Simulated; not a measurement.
A substitution in BaO

Level of theory: DFT, r²SCAN, scalar-relativistic, spin polarisation where moments were expected; plane waves to 500 eV with PAW datasets, Gaussian smearing of 0.05 eV.

BaO was relaxed to zero pressure in the rocksalt structure.

It takes space group Fm-3m (No. 225, cubic). The conventional cell has a = 5.544 Å, b = 5.544 Å, c = 5.544 Å, α = 90.00°, β = 90.00°, γ = 90.00°. Ba (site symmetry m-3m) has 6 O at 2.77 Å as nearest neighbours. O (site symmetry m-3m) has 6 Ba at 2.77 Å as nearest neighbours. Neighbours are those within 15 % of a site's shortest distance, so a longer bond may be listed from one end only.

Results for BaO: a (Å) 5.544, V (Å³/atom) 21.30, shortest unlike bond (Å) 2.77, gap (eV) 2.38, B0 (GPa) 76, E_f (eV/atom) -2.76.

All Ba is replaced by Ca and the cell relaxed again in the same space group. What comes out?

CaO: a (Å) 4.795, V (Å³/atom) 13.78, shortest unlike bond (Å) 2.40, gap (eV) 4.20, B0 (GPa) 117, E_f (eV/atom) -3.22.

The volume changes by −35.3 %, or −13.5 % in mean length, and the shortest unlike bond by -0.37 Å. The bulk modulus goes from 75.8 to 117.0 GPa, as V^−1.0: with like bonding the larger cell is the softer. The formation energy moves by -0.46 eV/atom, so CaO is the more strongly bound against its own elements.

The heavy elements are treated without spin–orbit coupling. All functionals run on datasets generated with PBE. The gaps are differences of one-electron levels. E_f is the formation energy from the elements run alike, at 0 K, without zero-point energy or any correction for the binding of gas molecules; it is good to about 0.01 eV/atom as a calculation.

All runs used the PAW datasets of the set soft_2.

Cost: 12 of the runs behind this (r2SCAN single point; inputs of 2 atoms) needed 1.1 to 7.8 s of wall time each (median 1.3 s), on 2 to 4 threads of Arm Neoverse V1. Launch command of the longest: `dft run input.yaml --threads 2 --pin off --max-ram 2662MiB --backend cpu --events-out ev --progress --plain --runs-dir out`. The hosts were shared, so the times are rough. The program was a development build.
